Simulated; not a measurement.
**CsCl-type RbCl**

Level of theory: DFT, PBEsol, scalar-relativistic, no spin polarisation; plane waves to 420 eV with PAW datasets, Γ-centred 8×8×8 mesh, 0.05 eV Gaussian smearing. The datasets are the program's generated set soft_2.

```
CELL_PARAMETERS angstrom
3.88536 0.00000 0.00000
0.00000 3.88536 0.00000
0.00000 0.00000 3.88536
ATOMIC_POSITIONS crystal
Rb 0.00000 0.00000 0.00000
Cl 0.50000 0.50000 0.50000
```

The compound is reported in the structure type of the start.

The cell above was scaled in volume, its shape and atoms being fixed by the lattice's symmetry. Energies are counted from the cell above.

Cell and atoms are those of this level's equilibrium.

| V (Å³/atom) | ΔE (meV/atom) | P (GPa) | gap on the mesh (eV) |
| --- | --- | --- | --- |
| 28.15 | 3.4 | 0.94 | 5.14 |
| 28.74 | 0.9 | 0.46 | 5.04 |
| 29.33 | 0.0 | 0.03 | 4.95 |
| 29.91 | 0.6 | -0.35 | 4.86 |
| 30.50 | 2.5 | -0.69 | 4.77 |

(1) What do the points give for the equilibrium volume, the bulk modulus and its pressure derivative (third-order Birch–Murnaghan)?

Answer:

(1) V0 = 29.37 Å³/atom, B0 = 20 GPa, B0′ = 5.1.

B0·V0 = 20.1 GPa × 29.37 Å³ = 3.68 eV/atom sets the scale: near the minimum ΔE ≈ ½ B0 V0 x², with x = V/V0 − 1, and a pressure of 0.20 GPa squeezes the volume by about 1 %. At the ends of the curve: x = −4.1 % predicts 3.1 meV/atom and the run gives 3.4; x = +3.9 % predicts 2.7 meV/atom and the run gives 2.5. The lopsidedness is anharmonic: atoms resist being pushed together more than being pulled apart.

Kohn–Sham gaps of semilocal functionals lie under measured ones, often by a third or more.

Time and hardware: 5 of the runs behind this (PBEsol single point; inputs of 2 atoms) needed 0.68 to 2.4 s of wall time each (median 0.71 s), on 4 threads (processor not recorded). The program was a development build.
